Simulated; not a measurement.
# B started on an O site and O started in the widest void in spinel ZnAl2O4, 57 atoms, charge 0, part 2 of 2

unnamed code, PAW. The steps go on from the part before.

## Step 3: HSE06 single point

The input, in.yaml:

```yaml
crystal:
  lattice:
    - [8.090807, 0.000000, 0.000000]
    - [0.000000, 8.090807, 0.000000]
    - [0.000000, 0.000000, 8.090807]
  atoms:
    - { symbol: Zn, position: [0.870498, 0.374883, 0.379876] }
    - { symbol: Zn, position: [0.371185, 0.871863, 0.373662] }
    - { symbol: Zn, position: [0.358250, 0.345782, 0.910774], spin: 0.077 }
    - { symbol: Zn, position: [0.126871, 0.118564, 0.129859] }
    - { symbol: Zn, position: [0.876911, 0.871625, 0.872474] }
    - { symbol: Zn, position: [0.649199, 0.642658, 0.100653], spin: 0.077 }
    - { symbol: Zn, position: [0.630015, 0.132291, 0.628279] }
    - { symbol: Zn, position: [0.130872, 0.625529, 0.627099] }
    - { symbol: Al, position: [0.504860, 0.995423, 0.003094] }
    - { symbol: Al, position: [0.758244, 0.243549, 0.005866], spin: 0.077 }
    - { symbol: Al, position: [0.755020, 0.995631, 0.255214] }
    - { symbol: Al, position: [0.004833, 0.497521, 0.002084] }
    - { symbol: Al, position: [0.249924, 0.751000, 0.998850] }
    - { symbol: Al, position: [0.001518, 0.998582, 0.503525] }
    - { symbol: Al, position: [0.495249, 0.504891, 0.494829], spin: 0.077 }
    - { symbol: Al, position: [0.249280, 0.249882, 0.500335] }
    - { symbol: Al, position: [0.238949, 0.497747, 0.249993], spin: 0.077 }
    - { symbol: Al, position: [0.503791, 0.233787, 0.256292], spin: 0.077 }
    - { symbol: Al, position: [0.750570, 0.748383, 0.502879] }
    - { symbol: Al, position: [0.250665, 0.002855, 0.751326] }
    - { symbol: Al, position: [0.766176, 0.491968, 0.754402], spin: 0.077 }
    - { symbol: Al, position: [0.001291, 0.749362, 0.252530] }
    - { symbol: Al, position: [0.006223, 0.245322, 0.753248] }
    - { symbol: Al, position: [0.497436, 0.765661, 0.743985] }
    - { symbol: O, position: [0.518849, 0.004195, 0.241095] }
    - { symbol: O, position: [0.743578, 0.226836, 0.241328] }
    - { symbol: O, position: [0.522259, 0.220633, 0.024039], spin: 0.077 }
    - { symbol: O, position: [0.741987, 0.006186, 0.018059] }
    - { symbol: O, position: [0.010037, 0.512560, 0.238651] }
    - { symbol: O, position: [0.232081, 0.737331, 0.234537] }
    - { symbol: O, position: [0.014140, 0.734918, 0.014368] }
    - { symbol: O, position: [0.232630, 0.514848, 0.013975] }
    - { symbol: O, position: [0.016372, 0.011295, 0.738327] }
    - { symbol: O, position: [0.237506, 0.234662, 0.737900] }
    - { symbol: O, position: [0.014923, 0.235365, 0.515938] }
    - { symbol: O, position: [0.237332, 0.014758, 0.514637] }
    - { symbol: O, position: [0.266515, 0.259452, 0.264225] }
    - { symbol: O, position: [0.485149, 0.265114, 0.488424] }
    - { symbol: O, position: [0.255373, 0.484424, 0.477193] }
    - { symbol: O, position: [0.441258, 0.545287, 0.712220], spin: 0.077 }
    - { symbol: O, position: [0.730148, 0.726769, 0.742154] }
    - { symbol: O, position: [0.518173, 0.746973, 0.511696] }
    - { symbol: O, position: [0.731671, 0.511324, 0.525237] }
    - { symbol: O, position: [0.770424, 0.764066, 0.266572] }
    - { symbol: O, position: [0.989661, 0.983623, 0.268927] }
    - { symbol: O, position: [0.985826, 0.760961, 0.490448] }
    - { symbol: O, position: [0.766568, 0.984536, 0.491844] }
    - { symbol: O, position: [0.779658, 0.252121, 0.770875], spin: 0.077 }
    - { symbol: O, position: [0.995080, 0.482951, 0.764353] }
    - { symbol: O, position: [0.995355, 0.260427, 0.990393] }
    - { symbol: O, position: [0.780483, 0.480269, 0.989337], spin: 0.077 }
    - { symbol: O, position: [0.258567, 0.775237, 0.763533] }
    - { symbol: O, position: [0.488292, 0.993465, 0.764693] }
    - { symbol: O, position: [0.486635, 0.766174, 0.978396] }
    - { symbol: O, position: [0.267945, 0.986713, 0.988956] }
    - { symbol: O, position: [0.551022, 0.431648, 0.791993], spin: 0.077 }
    - { symbol: B, position: [0.504991, 0.499690, 0.235668], spin: 0.077 }
  symmetry: { detect: false }
kpoints:
  mp_grid: { grid: [1, 1, 1], shift: [0.25, 0.25, 0.25] }
hamiltonian:
  xc: hse06
magnetization:
  spin_polarized: true
scf:
  occupations: { method: fermi_dirac, width: 0.01 }
output:
  forces: true
  eigenvalues: true
  populations: true
  eigenstates: { kpoints: [[0.25, 0.25, 0.25]], e_range: [-6.0, 6.0], localisation: true }
```

Started as:

```sh
> dft run in.yaml --threads 8 --pin off --max-ram 13300MiB --runs-dir r --events-out ev --progress --plain
```

Log:

```text
Pseudopotentials: kind: paw
Functional definition: HSE06
  parameter a = 0.25
  parameter omega = 0.11/bohr
  exchange = pbe_x - a*pbe_x_sr(omega) + a*exact_x_sr(omega)
  correlation = pbe_c
Crystal: 57 atoms, lattice volume = 529.634 Å³
Basis set: ecut = 420 eV, 10395 PW (Γ), exchange–correlation on 120×120×120 points (8 copies of the dense FFT grid, shifted against one another)
Bands: 228, of which v1, the nominal top of the filled ones, is band 170 counted from 1 (169 counted from 0)
Symmetry: 1 space group operations
k-points: 1
Non-local potential: Zn, projectors of the file, l = 0: 2, l = 1: 2, l = 2: 3, l = 3: 1
Non-local potential: Al, projectors of the file, l = 0: 2, l = 1: 2, l = 2: 1
Non-local potential: O, projectors of the file, l = 0: 2, l = 1: 2, l = 2: 1
Non-local potential: B, projectors of the file, l = 0: 2, l = 1: 2, l = 2: 1
PAW form: soft (Blöchl's): semilocal exchange-correlation on the pseudo side does not see the compensation charge
PAW frozen core: Zn, regenerated for the run's functional, and the local potential with it (the file was generated under x = pbe(κ = 0.804, μ = 0.2195149727645171), c = pbe(β = 0.06672455060314922))
PAW frozen core: Al, regenerated for the run's functional, and the local potential with it (the file was generated under x = pbe(κ = 0.804, μ = 0.2195149727645171), c = pbe(β = 0.06672455060314922))
PAW frozen core: O, regenerated for the run's functional, and the local potential with it (the file was generated under x = pbe(κ = 0.804, μ = 0.2195149727645171), c = pbe(β = 0.06672455060314922))
PAW frozen core: B, regenerated for the run's functional, and the local potential with it (the file was generated under x = pbe(κ = 0.804, μ = 0.2195149727645171), c = pbe(β = 0.06672455060314922))
PAW one-centre angular grid: Zn, 590 points (default); XC on 64 Gauss nodes
PAW one-centre angular grid: Al, 110 points (default); XC on 64 Gauss nodes
PAW one-centre angular grid: O, 110 points (default); XC on 96 Gauss nodes
PAW one-centre angular grid: B, 110 points (default); XC on 64 Gauss nodes
Initial density: superposition of atomic densities (chi_scale 0.1, normalization cell, long waves kept (reshape's long-wave potential 0.49 eV rms))
Starting moments: Σ|m| = 1.001 μB on 13 of 57 sites
Initial wavefunctions: pseudopotential atomic-orbital guess
Functional: x = pbe(κ = 0.804, μ = 0.2195149727645171), c = pbe(β = 0.06672455060314922), warm-up for x = pbe(κ = 0.804, μ = 0.2195149727645171) + 0.25 (exact − pbe) at short range (hse, ω = 0.20786987370883472 Å⁻¹), c = pbe(β = 0.06672455060314922); HSE06 as pw.x's `hse` composes it (authors' and Libxc's form: `xc: wpbeh`)
iter 1 solved again at ethr=4.88e-2 eV; its pass at ethr=1.00e-1 eV (dr2=1.65e2 eV) is discarded
SCF iter   1: F=—  HF=-53548.873990 eV  |F-HF|=—  |Δ(HF+E_count)|=         —  Δρ=7.65e-2 (↑7.07e-2 ↓7.65e-2)  dr2=1.65e2  dr2_m=5.02e-1  M=0.990 μB ∫|m|=1.045 μB  β_m=0.30  ethr=4.88e-2  ⟨swp⟩=2.0  Hψ=2468  notcnv=0
preconditioner: auto → none  [insulator: Δε(μ)=0.105 eV  Ē_g=17.096 eV  σ=0.010 eV  W_gap=0.99  n_scr=146 (ndim 8)  ℏωp=29.7 eV  f_vac=0.000  D(μ)=1.01/eV (n_scr^D=0)]
SCF iter   2: F=—  HF=-53543.102652 eV  |F-HF|=—  |Δ(HF+E_count)|=    5.77e0  Δρ=6.34e-2 (↑5.73e-2 ↓6.34e-2)  dr2=1.30e2  dr2_m=1.27e-1  M=0.844 μB ∫|m|=0.876 μB  β_m=0.30  ethr=4.88e-2  ⟨swp⟩=5.0  Hψ=1182  notcnv=0
iter 3 solved again at ethr=1.95e-3 eV; its pass at ethr=3.83e-2 eV (dr2=6.60e0 eV) is discarded
SCF iter   3: F=—  HF=-53519.644371 eV  |F-HF|=—  |Δ(HF+E_count)|=    2.35e1  Δρ=2.50e-2 (↑2.37e-2 ↓2.50e-2)  dr2=6.46e0  dr2_m=1.67e-1  M=0.997 μB ∫|m|=1.039 μB  β_m=0.30  ethr=1.95e-3  ⟨swp⟩=6.5  Hψ=2104  notcnv=0
SCF iter   4: F=—  HF=-53518.518016 eV  |F-HF|=—  |Δ(HF+E_count)|=    1.13e0  Δρ=1.80e-2 (↑1.80e-2 ↓1.69e-2)  dr2=2.44e0  dr2_m=5.95e-1  M=2.957 μB ∫|m|=2.974 μB  β_m=0.30  ethr=1.91e-3  ⟨swp⟩=7.5  Hψ=1117  notcnv=0  defer=3
SCF iter   5: F=—  HF=-53518.496564 eV  |F-HF|=—  |Δ(HF+E_count)|=   2.15e-2  Δρ=1.21e-2 (↑1.21e-2 ↓1.11e-2)  dr2=6.38e-1  dr2_m=3.34e-1  M=2.998 μB ∫|m|=3.019 μB  β_m=0.30  ethr=7.19e-4  ⟨swp⟩=7.5  Hψ=1117  notcnv=0  defer=1
SCF iter   6: F=—  HF=-53518.664703 eV  |F-HF|=—  |Δ(HF+E_count)|=   1.68e-1  Δρ=7.04e-3 (↑7.04e-3 ↓6.57e-3)  dr2=9.18e-2  dr2_m=1.79e-1  M=3.000 μB ∫|m|=3.027 μB  β_m=0.30  ethr=1.88e-4  ⟨swp⟩=6.5  Hψ=1090  notcnv=0  defer=2
SCF iter   7: F=—  HF=-53518.804806 eV  |F-HF|=—  |Δ(HF+E_count)|=   1.40e-1  Δρ=4.64e-3 (↑4.64e-3 ↓4.57e-3)  dr2=1.59e-2  dr2_m=9.56e-2  M=3.000 μB ∫|m|=3.034 μB  β_m=0.30  ethr=2.71e-5  ⟨swp⟩=8.0  Hψ=1352  notcnv=0  defer=1
SCF iter   8: F=—  HF=-53518.874109 eV  |F-HF|=—  |Δ(HF+E_count)|=   6.93e-2  Δρ=3.34e-3 (↑3.28e-3 ↓3.34e-3)  dr2=3.30e-3  dr2_m=5.15e-2  M=3.000 μB ∫|m|=3.039 μB  β_m=0.30  ethr=4.69e-6  ⟨swp⟩=7.5  Hψ=1204  notcnv=0  defer=1
[... 1 line left out ...]
spin-set hold released at iteration 8 (site moments contracting): the magnetisation degrees of freedom join the quasi-Newton model from the next iteration; the mixer history was flushed
[... 4 lines left out ...]
SCF 1 stopped early in 12 iterations: F = -53518.959148 eV  dr2 = 6.97e-5
Initial density: handed on by an earlier stage of this run
Starting moments: Σ|m| = 1.001 μB on 13 of 57 sites; this step starts from the density that it was given
Initial wavefunctions: those handed on with the density
Functional: x = pbe(κ = 0.804, μ = 0.2195149727645171) + 0.25 (exact − pbe) at short range (hse, ω = 0.20786987370883472 Å⁻¹), c = pbe(β = 0.06672455060314922); HSE06 as pw.x's `hse` composes it (authors' and Libxc's form: `xc: wpbeh`)
Exchange kernel: α = 0.2500, screened, ω = 0.2079 Å⁻¹, Wigner–Seitz truncation, v(0) = 785.7326 eV·Å³, q-mesh 1×1×1, nearest image of the exchange supercell L = 8.09 Å, pair-density grid 40×40×40, without the augmentation charges, whose exchange is taken in its separable form (sized by the pseudopotential files, 54×54×54 at the most)
Frozen-core exchange: fock
[... 1 line left out ...]
preconditioner: auto → none  [insulator: Δε(μ)=2.185 eV  Ē_g=18.598 eV  σ=0.010 eV  W_gap=1.00  n_scr=146 (ndim 8)  ℏωp=29.7 eV  f_vac=0.000  D(μ)=0.00/eV (n_scr^D=0)]
[... 3 lines left out ...]
SCF iter   5: F=—  HF=-53523.987917 eV  |F-HF|=—  |Δ(HF+E_count)|=   4.70e-3  Δρ=4.02e-4 (↑3.70e-4 ↓4.02e-4)  dr2=1.79e-3  dr2_m=1.52e-5  M=3.000 μB ∫|m|=3.101 μB  β_m=0.57  ethr=2.05e-7  ⟨swp⟩=4.5  Hψ=1481  notcnv=0
SCF iter   6: F=-53523.987127 eV  HF=-53523.987193 eV  |F-HF|=6.60e-5  |Δ(HF+E_count)|=   7.24e-4  Δρ=7.93e-5 (↑7.01e-5 ↓7.93e-5)  dr2=5.63e-5  dr2_m=2.31e-6  M=3.000 μB ∫|m|=3.101 μB  ethr=2.05e-7  ⟨swp⟩=5.0  Hψ=1201  notcnv=0
SCF 2 stopped early in 6 iterations: F = -53523.987127 eV  dr2 = 5.63e-5
  Residual-converged pass: ⟨swp⟩=4.0  Hψ=1139  notcnv=0  max |occ|·‖R‖ = 6.6e-6 eV (tolerance 6.7e-6 eV)  dr2=5.64e-5  dr2_m=2.31e-6  dr2_onsite=3.30e-5  max |Δocc| = 0.0e0
hybrid outer 1: dexx = +1.682e-1 eV, tail = 5.20e-4 eV
SCF iter   1: F=—  HF=-53523.981912 eV  |F-HF|=—  |Δ(HF+E_count)|=         —  Δρ=4.29e-5 (↑3.88e-5 ↓4.29e-5)  dr2=1.95e-5  dr2_m=3.84e-7  M=3.000 μB ∫|m|=3.101 μB  β_m=0.30  ethr=7.68e-7  ⟨swp⟩=7.5  Hψ=1086  notcnv=0
preconditioner: auto → none  [insulator: Δε(μ)=2.396 eV  Ē_g=18.480 eV  σ=0.010 eV  W_gap=1.00  n_scr=146 (ndim 8)  ℏωp=29.7 eV  f_vac=0.000  D(μ)=0.00/eV (n_scr^D=0)]
SCF iter   2: F=—  HF=-53523.981932 eV  |F-HF|=—  |Δ(HF+E_count)|=   1.95e-5  Δρ=3.61e-5 (↑3.21e-5 ↓3.61e-5)  dr2=1.12e-5  dr2_m=3.00e-7  M=3.000 μB ∫|m|=3.101 μB  β_m=0.55  ethr=5.12e-9  ⟨swp⟩=5.5  Hψ=1387  notcnv=0
SCF iter   3: F=—  HF=-53523.981931 eV  |F-HF|=—  |Δ(HF+E_count)|=   1.36e-7  Δρ=8.79e-6 (↑8.79e-6 ↓8.52e-6)  dr2=1.13e-6  dr2_m=2.91e-8  M=3.000 μB ∫|m|=3.101 μB  β_m=0.57  ethr=3.30e-9  ⟨swp⟩=6.0  Hψ=1029  notcnv=0
SCF iter   4: F=—  HF=-53523.981931 eV  |F-HF|=—  |Δ(HF+E_count)|=   6.59e-7  Δρ=6.08e-6 (↑5.00e-6 ↓6.08e-6)  dr2=3.43e-7  dr2_m=1.91e-8  M=3.000 μB ∫|m|=3.101 μB  β_m=0.52  ethr=2.93e-10  ⟨swp⟩=6.5  Hψ=1363  notcnv=0
SCF iter   5: F=—  HF=-53523.981931 eV  |F-HF|=—  |Δ(HF+E_count)|=   5.55e-8  Δρ=3.38e-6 (↑2.91e-6 ↓3.38e-6)  dr2=1.04e-7  dr2_m=7.17e-9  M=3.000 μB ∫|m|=3.101 μB  β_m=0.59  ethr=9.90e-11  ⟨swp⟩=5.5  Hψ=910  notcnv=0  defer=11
SCF iter   6: F=—  HF=-53523.981931 eV  |F-HF|=—  |Δ(HF+E_count)|=   6.00e-9  Δρ=8.32e-7 (↑7.37e-7 ↓8.32e-7)  dr2=3.39e-9  dr2_m=1.63e-9  M=3.000 μB ∫|m|=3.101 μB  β_m=0.68  ethr=3.05e-11  ⟨swp⟩=8.5  Hψ=1158  notcnv=0
SCF iter   7: F=—  HF=-53523.981931 eV  |F-HF|=—  |Δ(HF+E_count)|=   3.09e-9  Δρ=3.14e-7 (↑2.41e-7 ↓3.14e-7)  dr2=4.01e-10  dr2_m=2.84e-10  M=3.000 μB ∫|m|=3.101 μB  β_m=0.69  ethr=2.32e-12 (applied; sched 1.00e-12)  ⟨swp⟩=5.5  Hψ=947  notcnv=0
SCF iter   8: F=-53523.981931 eV  HF=-53523.981931 eV  |F-HF|=7.28e-11  |Δ(HF+E_count)|=  5.60e-10  Δρ=1.30e-7 (↑9.32e-8 ↓1.30e-7)  dr2=1.17e-10  dr2_m=3.66e-11  M=3.000 μB ∫|m|=3.101 μB  ethr=1.95e-12 (applied; sched 1.00e-12)  ⟨swp⟩=6.5  Hψ=816  notcnv=0
SCF 3 converged in 8 iterations: F = -53523.981931 eV  dr2 = 1.17e-10
  Residual-converged pass: ⟨swp⟩=3.0  Hψ=952  notcnv=0  max |occ|·‖R‖ = 2.1e-7 eV (tolerance 2.7e-7 eV)  dr2=1.37e-10  dr2_m=3.85e-11  dr2_onsite=3.39e-11  max |Δocc| = 0.0e0
[... from here the SCF cycle lines were not kept, up to the last twenty ...]
hybrid outer 2: dexx = +1.518e-5 eV, tail = 9.53e-8 eV, Δε = 2.70e-3 eV (about 4.39e-5 eV left of the loop's levels), ΔF = 6.87e-3 eV/Å (tail 8.81e-4)
NSCF: frozen V_eff on 1 k-points
this state was not tested for a lower state beside it, because the functional holds exact exchange (a hybrid, or Hartree-Fock), whose exchange loop this test does not read (fock_operator); the stability check (scf.self_checks: high) cannot read this state: a pseudopotential is PAW: the check reads norm-conserving sets alone
hybrid SCF converged: 2 outer / 14 inner (+12 warm-up), last move |dexx| = 1.52e-5 eV, tail = 9.53e-8 eV
Magnetization: 3.0000 μB (171.0000 up, 168.0000 down)
Absolute magnetization: 3.1086 μB (∫|ρ↑−ρ↓|, with the PAW one-centre terms)
Spin contamination: 0.0057 ħ² per cell (⟨S²⟩ above its minimum at these occupations)
Per-site moments (μB) at R_I (Å): [(0.0005617237323713324, 0.7983583575483022), (0.00030774883370093234, 0.7915924526507052), (0.001253823427960422, 0.7828038826042258), (0.0017407389891050094, 0.7924306276410767), (0.00019056391843118414, 0.7964750566221572), (0.08171752196255302, 0.7897650212121325), (0.0011619508061792726, 0.7974071540472915), (0.0012525324029403649, 0.7991294263653425), (0.001 [...]
Free energy (F): -53523.981929 eV
Harris-Foulkes:  -53523.981929 eV  (|F-HF|=7.28e-11)
Internal energy: -53523.981929 eV  (E = F + TS)
E sigma→0 (E₀):  -53523.981929 eV
Fermi energy:    9.905763 eV
--- Per-component energies (eV) ---
  E_band       = -23.818511
  E_kinetic    = 7282.437737
  E_local      = -24974.386080  (includes V_loc(G=0)·N_el)
  E_nonlocal   = 6648.865261
  E_hartree    = 10114.122482
  E_xc         = -3345.517036
  E_vxc        = -3189.582845  (∫ρ·V_xc dr)
  E_exx        = -1042.906707  (= α·E_x^exact, valence–valence)
  E_paw        = -27106.790973  (= ΣΔE_a)
  E_vpaw       = -3933.658472  (= ΣTr[D̂ρ^β])
  E_aug_tail   = 0.076603  (compensation charges beyond the density's cutoff)
  E_ewald      = -21103.425310
  E_core_change = 3.542092  (= ΣΔE_core)
  E_smearing   = -0.000000  (= −TS)
  E_closure    = 0.000001  (closes the sum)
  Σ components = -53523.981929   (vs F -53523.981929, Δ=7.28e-12)
--- Forces (eV/Å), atoms counted from 1 ---
  atom   1  Zn     0.03481130     0.00175268    -0.00584471
  atom   2  Zn     0.00122666     0.02033340     0.01032339
  atom   3  Zn     0.03645785     0.04323850    -0.08708806
  atom   4  Zn    -0.05831501    -0.04056075     0.03408142
  atom   5  Zn     0.02390384     0.02375615    -0.01582840
  atom   6  Zn     0.19338291     0.20910374    -0.18070379
  atom   7  Zn    -0.03025750     0.00526923     0.02680527
  atom   8  Zn     0.00275630    -0.03503583     0.02029688
  atom   9  Al     0.00652689     0.00398240    -0.02904429
  atom  10  Al     0.01275290    -0.01233092    -0.02568499
  atom  11  Al     0.01775756     0.00885603    -0.01190040
  atom  12  Al    -0.05289543    -0.00198817    -0.02488539
  atom  13  Al    -0.00605871     0.01761556    -0.01838392
  atom  14  Al     0.00683644     0.01295083     0.00339985
  atom  15  Al    -0.05635095     0.01164028     0.18885462
  atom  16  Al    -0.00193440    -0.00087916    -0.00986583
  atom  17  Al    -0.19054577     0.04539190     0.03587341
  atom  18  Al     0.03875175    -0.18588632    -0.02532949
  atom  19  Al    -0.00880063     0.02902957    -0.00680170
  atom  20  Al    -0.00764304    -0.04672368    -0.00883560
  atom  21  Al     0.01564131    -0.09016020     0.07372567
  atom  22  Al     0.01354590     0.01789413    -0.01253404
  atom  23  Al    -0.06734291     0.00285707    -0.00547636
  atom  24  Al    -0.07134483     0.03203282     0.04464955
  atom  25  O      0.11743661     0.14997587    -0.11416769
  atom  26  O     -0.14303611    -0.13621526    -0.11243353
  atom  27  O      0.07218929    -0.13550162     0.15965774
  atom  28  O     -0.10901023     0.08948346     0.13786561
  atom  29  O      0.17502641     0.11363410    -0.12249906
  atom  30  O     -0.13854590    -0.13600800    -0.10082755
  atom  31  O      0.10020670    -0.09814974     0.11950310
  atom  32  O     -0.16106050     0.09468562     0.16979040
  atom  33  O      0.15358509     0.13666884    -0.15195741
  atom  34  O     -0.15510151    -0.15338008    -0.09917679
  atom  35  O      0.12743217    -0.13551622     0.10415819
  atom  36  O     -0.13219196     0.11407144     0.10580668
  atom  37  O      0.13770802     0.14166307     0.09732480
  atom  38  O     -0.11874605     0.14232530    -0.20764035
  atom  39  O      0.17959665    -0.11910074    -0.22673210
  atom  40  O      0.64015587    -0.47539144     0.23573394
  atom  41  O     -0.11074446    -0.09309180    -0.10046627
  atom  42  O      0.14285378    -0.16008069     0.13165166
  atom  43  O     -0.14099772     0.09921402     0.10546474
  atom  44  O      0.10665428     0.10454216     0.11271735
  atom  45  O     -0.13391383    -0.14110978     0.13506551
  atom  46  O     -0.12400183     0.12821073    -0.11600052
  atom  47  O      0.13545567    -0.13355040    -0.12149762
  atom  48  O      0.21521554     0.10259989     0.10250085
  atom  49  O     -0.17197544    -0.10210135     0.11035001
  atom  50  O     -0.07707493     0.09664266    -0.09881328
  atom  51  O      0.12522846    -0.09539554    -0.07864937
  atom  52  O      0.10603440     0.20253077     0.12275142
  atom  53  O     -0.11101756    -0.18811004     0.08961852
  atom  54  O     -0.09751508     0.11245665    -0.08647809
  atom  55  O      0.10317662    -0.08984674    -0.09440951
  atom  56  O     -0.36111672     0.67067689    -0.40326447
  atom  57  B     -0.20533633    -0.17934588     0.22560406
  max |Σ_I F_I| component: 5.68e-4 eV/Å
--- Band table (eV) ---
  k-point 0 ↑: bands = [... 157 lower levels ..., "5.7161", "5.7367", "5.7467", "5.8049", "5.8735", "5.9197", "5.9548", "6.1026", "6.1706", "6.4882", "6.6922", "8.2605", "8.6167", "8.7080", "13.5286", "14.4113", "14.7224", "14.9084", "15.0847", "15.5069", "15.6374", "15.7351", "15.8799", "16.4795", ... 47 higher levels ...]
  k-point 0 ↓: bands = [... 157 lower levels ..., "5.7675", "5.7832", "5.8186", "5.8927", "5.9571", "5.9801", "6.1212", "6.2083", "6.4376", "6.5155", "6.7185", "11.1036", "11.8331", "11.9474", "13.6408", "14.4391", "14.7643", "14.9815", "15.1551", "15.5690", "15.6948", "15.8052", "15.9527", "16.5567", ... 47 higher levels ...]
--- Löwdin populations: 57 sites ---
  site symbol       q [e]    m [muB]
     0     Zn     10.4395    -0.0003
     1     Zn     10.4375    -0.0003
     2     Zn     10.4151    -0.0004
[... 2 atoms left out ...]
     5     Zn     10.4286     0.0506
[... 3 atoms left out ...]
     9     Al      1.7191    -0.0025
[... 7 atoms left out ...]
    17     Al      1.8137     0.0683
[... 7 atoms left out ...]
    25      O      6.9290     0.0336
    26      O      6.9252     0.0362
[... 23 atoms left out ...]
    50      O      6.9239     0.0472
[... 4 atoms left out ...]
    55      O      6.5357     0.0019
    56      B      3.8628     2.1824
  spilling = 0.007991 (of n_electrons = 339.000000)
```

It took 99 s on 8 threads of Intel Xeon 6975P-C, shared host; peak memory 2.7 GiB.

At the single k point (¼, ¼, ¼) the filled levels end at 8.708 eV and the empty ones begin at 11.104 eV, a spacing of 2.40 eV.

The states next to the gap (eigenstates.tsv), from the top filled level:

```tsv
level (eV)	spin	filling	atoms sharing it	main element	its share	largest atom
-0.45	up	1.00	4.5	B	0.43	B57 (0.43)
-0.09	up	1.00	3.2	B	0.54	B57 (0.54)
0.00	up	1.00	3.3	B	0.54	B57 (0.54)
2.40	down	0.00	4.2	B	0.43	B57 (0.43)
```

On these atoms HSE06 leaves forces up to 0.86 eV/Å (on O56), as they were relaxed at another level of theory (and may have been on other k points).

Largest Löwdin moments: B57 +2.18, Al15 +0.07, Al18 +0.07, Al17 +0.07, O38 +0.05, O39 +0.05.

## Step 4: Results

The summary covers parts 1 to 2.

```
             level                  time  top filled to lowest empty (eV)  moment (μB)
PBEsol, relaxation  54 s (8 CPU threads)                             0.87         3.00
             HSE06  99 s (8 CPU threads)                             2.40         3.00
```

```
            quantity                              value
          relaxation  11 recorded steps, 8.25 eV gained
       largest shift                       0.85 Å (O56)
largest local moment                      +2.18 μB on B
```

Relaxation gains 8.25 eV, with shifts up to 0.85 Å (O56). At the same k points, PBEsol gives a spacing 1.52 eV smaller than the 2.40 eV of HSE06. In a defect cell this spacing can involve defect levels, so it need not be the gap.
